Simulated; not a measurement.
Y, simple cubic: geometry optimisation

Computed with an electronic-structure code, DFT, PBE, plane waves (420 eV) with PAW, scalar-relativistic.

k-point mesh 10×10×10, Fermi-Dirac smearing 0.1 eV, no spin polarisation. Cell and atoms relax.

Starting structure:

```
Y
1.0
     3.29127    0.00000    0.00000
     0.00000    3.29127    0.00000
     0.00000    0.00000    3.29127
Y
1
Direct
  0.00000 0.00000 0.00000
```

Question: The pressure at the start is -0.4 GPa. By how much does the volume change?

Answer: From 35.65 to 35.03 Å³ per atom, -1.7 %. The final cell has a = 3.272 Å.

Question: How much energy does the relaxation gain?

Answer: 0.9 meV per atom.

Path of the relaxation (the plane waves are chosen anew near the end, which can shift the energy a little):

```
step  E − E(final) (meV/atom)  V (Å³/atom)  P (GPa)  max force (eV/Å)
   0                     0.88       35.653    -0.45             0.000
   1                     0.07       35.212    -0.13             0.000
   2                    -0.01       35.033     0.00             0.000
   3                     0.00       35.033     0.00             0.000
```

Cost: the PBE relaxation behind this needed 7.6 s of wall time on one thread of Intel Xeon Platinum 8259CL (Skylake/Cascade Lake). Launch command: `dft run input.yaml --threads 1 --pin off --max-ram 3584MiB --backend cpu --events-out ev --progress --plain --runs-dir out`. The host was shared, and the program was a development build.
